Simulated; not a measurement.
This script drives the program, Python API.

The script, `prototypes_ga3cu.py`:
```python
"""Relaxed energies of Ga3Cu in several structure types."""

import warnings

import dft as az
import numpy as np
import spglib


def fe3al(first, second, a):
    return (
        az.Lattice.fcc(a)
        .space_group(225)
        .atom(first, (0, 0, 0))
        .atom(second, (0.5, 0.5, 0.5))
        .atom(second, (0.25, 0.25, 0.25))
        .primitive()
    )


def cu3au(A, B, a):
    return (
        az.Lattice.cubic(a)
        .space_group(221)
        .atom(A, (0, 0, 0))
        .atom(B, (0, 0.5, 0.5))
    )


def reo3(A, B, a):
    return (
        az.Lattice.cubic(a)
        .space_group(221)
        .atom(A, (0, 0, 0))
        .atom(B, (0.5, 0, 0))
    )


def run_phase(name, crystal):
    calc = (
        crystal.calculation()
        .scf(lower_state_search="standard")
        .functional("r2scan")
        .basis(17 * az.Ha, density_ratio=4)
        .kpoints(spacing=0.39)
        .occupations("fermi_dirac", width=0.05)
        .stress()
        .band_table()
    )
    calc = calc.relax(force_tolerance=0.03, max_steps=60, cell=True)
    return calc.run()

def relaxed_twice(name, crystal):
    # the second pass draws mesh and plane waves anew for the relaxed cell
    first = run_phase(name, crystal)
    again = az.Crystal(lattice=az.Lattice.of(first.lattice.cell_ang))
    for site in first.report["lattice"]["sites"]:
        again = again.atom(site["symbol"], site["position_frac"])
    return run_phase(name, again)


def space_group(outcome):
    sites = outcome.report["lattice"]["sites"]
    kinds = sorted({site["symbol"] for site in sites})
    cell = (outcome.lattice.cell_ang, [site["position_frac"] for site in sites], [kinds.index(site["symbol"]) for site in sites])
    return spglib.get_spacegroup(cell, symprec=0.01)


def pressure_gpa(outcome):
    return float(np.trace(outcome.report["stress_gpa"]) / 3)


def main() -> None:
    # starting lattice constants are rough guesses; the relaxation finds the rest
    warnings.simplefilter("ignore", az.DeckWarning)

    phases = {}
    phases["Fe3Al"] = fe3al("Cu", "Ga", 6.41)
    phases["Cu3Au"] = cu3au("Cu", "Ga", 4.04)
    phases["ReO3"] = reo3("Cu", "Ga", 4.4)

    done = {}
    for name, crystal in phases.items():
        try:
            done[name] = relaxed_twice(name, crystal)
        except az.NonConvergedError as error:
            print(name, "did not converge:", str(error)[:120])

    energy = {name: o.report["energy_sigma0_ev"] / len(o.lattice.sites) for name, o in done.items()}
    lowest = min(energy.values())
    rows = [(name, len(o.lattice.sites), 1000 * (energy[name] - lowest), space_group(o), pressure_gpa(o)) for name, o in done.items()]
    rows.sort(key=lambda row: row[2])
    print("     phase       atoms  dE (meV/atom)  space group     P (GPa)")
    for row in rows:
        print(f"{str(row[0]):>10}  {row[1]:10d}  {row[2]:13.1f}  {str(row[3]):>11}  {row[4]:10.2f}")
    print("order:", " < ".join(row[0] for row in rows))


if __name__ == "__main__":
    main()
```

It is started by `python prototypes_ga3cu.py`. Estimate its wall time and peak memory on 1 thread of Arm Neoverse V2, on a shared host.

It took about 2.6 min, with a peak of 0.68 GiB, for 6 runs of the engine.

```console
$ python prototypes_ga3cu.py
     phase       atoms  dE (meV/atom)  space group     P (GPa)
     Cu3Au           4            0.0  Pm-3m (221)       -0.02
     Fe3Al           4           50.0  Fm-3m (225)       -0.00
      ReO3           4          259.7  Pm-3m (221)        0.01
order: Cu3Au < Fe3Al < ReO3
```

Caveats:
- The settings weren't tested for convergence.
- The cutoff lies under the one recommended for these potentials.
- The run is spin-unpolarised.
- Under the recommended cutoff a pressure can be off by several GPa, even in sign.
- For the metals among these phases the mesh is modest: differences between phases can be off by up to 40 meV an atom.
- Pressure is positive in compression.
- The cells are built on prototypes, so most aren't the phase found in nature. Rows bear the name of their start, and a relaxation keeps or raises the symmetry. Differences under about 40 meV an atom lie within the error of mesh and functional.
- The script silences the warnings on its input, which a real study should read.
